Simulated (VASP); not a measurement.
# CdS: on-the-fly training of a machine-learned force field

CdS, Pmmn (no. 59), 24 atoms in the cell. PBE, machine-learned force field (on-the-fly training); PAW potentials Cd, S (PBE set).

Atoms in the training cell: 24; Temperature the field is meant for (K): 500; Ensemble of the training: NVT, Langevin, temperature ramp.

## Input

INCAR:
```
ALGO = Normal
EDIFF = 1E-6
ENCUT = 360
GGA = PE
IBRION = 0
ISIF = 2
ISMEAR = 0
ISYM = 0
KPAR = 2
LANGEVIN_GAMMA = 10 10
LASPH = True
LCHARG = False
LREAL = Auto
LWAVE = False
MDALGO = 3
ML_LMLFF = True
ML_MB = 1200
ML_MCONF = 600
ML_MODE = train
NCORE = 4
NELM = 80
NELMIN = 4
NSW = 3000
NWRITE = 0
POTIM = 2
PREC = Normal
RANDOM_SEED = 632277 0 0
SIGMA = 0.05
TEBEG = 250
TEEND = 650
```

KPOINTS:
```
k-points
0
Monkhorst-Pack
  2 2 1
```

POSCAR:
```
CdS
1.0
    3.898436000000      5.511492000000      0.000000000000
   -3.898436000000      5.511492000000      0.000000000000
    0.000000000000      0.000000000000     11.694312000000
Cd S
12 12
Direct
   -0.013379892131     -0.001037535988      0.251050397865
    0.009419188550      0.002948205242      0.586220870561
   -0.008524533341     -0.000018855876      0.922832922805
    0.514065026615      0.488904428217      0.245996828017
    0.501334951349      0.516083407480      0.586698928823
    0.486214967583      0.512873886838      0.913023170452
    0.492501080611      0.002186319934      0.077348870185
    0.503915077410     -0.004601853026      0.411317805376
    0.507669369699      0.001364720965      0.739245474213
   -0.007314016145      0.496637262671      0.080120259285
   -0.009809963578      0.510035206333      0.414147619650
   -0.008046043238      0.496637954411      0.745642599794
    0.234225159835      0.251021571037      0.249432308031
    0.247833238626      0.264907007767      0.585288929183
    0.236107258221      0.266855230369      0.909293089819
    0.750491884774      0.749983108124      0.238076964404
    0.746811412585      0.750403969042      0.586548068888
    0.744925590763      0.763108987509      0.909307167763
    0.242875745957      0.747974573683      0.092487338109
    0.267608962274      0.758863715209      0.421681146705
    0.261078533451      0.748073429860      0.748608658534
    0.756811502665      0.257889295606      0.083019750512
    0.751337363782      0.248431590319      0.421513373417
    0.746362551554      0.251978784453      0.752964586260
```

Commands:
```
cat potpaw_PBE.64/Cd/POTCAR potpaw_PBE.64/S/POTCAR > POTCAR
# POSCAR: the crystal's sites, moved at random by about 0.06 A along each axis
mpirun -np 8 vasp_std > vasp.out
cp ML_ABN ../ML_AB.train
```

## Result

- MD steps with a DFT calculation: 150
- MD steps: 3000
- Force error on the training data while learning (meV/Å): 32.0
- Energy error on the training data while learning (meV/atom): 0.947
- Last threshold of the force error (eV/Å): 0.0355

Errors on the training data as learning went on:

| MD step | Energy (meV/atom) | Forces (meV/Å) | Stress (kbar) |
|---|---|---|---|
| 1 | 0.281 | 22.8 | 96.10 |
| 4 | 0.190 | 252.5 | 0.19 |
| 7 | 0.023 | 145.7 | 0.10 |
| 11 | 0.156 | 145.6 | 0.21 |
| 23 | 0.306 | 69.7 | 0.51 |
| 110 | 0.432 | 36.0 | 2.74 |
| 336 | 0.699 | 34.1 | 3.71 |
| 925 | 0.719 | 31.9 | 3.68 |
| 1436 | 0.890 | 29.2 | 3.80 |
| 1743 | 0.871 | 30.7 | 3.55 |
| 2059 | 0.841 | 30.1 | 3.50 |
| 2633 | 0.889 | 30.5 | 3.45 |
| 2896 | 0.868 | 31.0 | 3.40 |
| 3000 | 0.947 | 32.0 | 3.31 |

DFT calculations in each fifth of the run: 46, 14, 33, 23, 34.

ML_LOGFILE:
```
ML_LOGFILE 0.2.5

* MEMORY INFORMATION ********************

Estimated memory consumption for ML force field generation (MB):

Persistent allocations for force field  :    178.0
|
|-- CMAT for basis  :     25.9
|-- SINV for basis  :      6.5
|-- FMAT for basis  :    121.4
|-- DESC for basis  :      3.1
|-- DESC product matrix  :      3.3

Persistent allocations for ab initio data     :      1.3
|
|-- Ab initio data  :      1.3
|-- Ab initio data (new)  :      0.1

Temporary allocations for sparsification  :     62.4
|
|-- SVD matrices  :     62.3

Other temporary allocations  :     18.9
|
|-- Descriptors  :      3.8
|-- Regression  :     10.9
|-- Prediction  :      4.2

Total memory consumption  :    267.0

********************

* MACHINE LEARNING SETTINGS ********************

General settings
------------------------------------------------------------
Machine learning operation mode in strings (supertag)  :         train (I) ML_MODE
Machine learning operation mode  :             0     ML_ISTART
Machine learning force field type  :        kernel     ML_TYPE
Controls the verbosity of the output at each MD step when machine learning is used  :             1     ML_OUTPUT_MODE
[... 436 lines left out ...]

Program part                                         system clock (sec)       cpu time (sec)
---------------------------------------------------|--------------------|-------------------
Setup (file I/O, parameters,...)                   |              0.308 |              0.284
Descriptor and design matrix                       |             17.715 |             17.658
Sparsification of configurations                   |              2.243 |              2.220
Regression                                         |              3.731 |              3.689
Prediction                                         |             45.406 |             45.201
---------------------------------------------------|--------------------|-------------------
TOTAL                                              |             69.403 |             69.053

********************
```

Limits: this is another structure than the stable one of the compound; these errors are on the data that the field was fitted to, not on fresh structures.

VASP 6.6.1 took 1213 s on 8 cores (Intel Xeon 6975P-C (Granite Rapids)), a shared host.
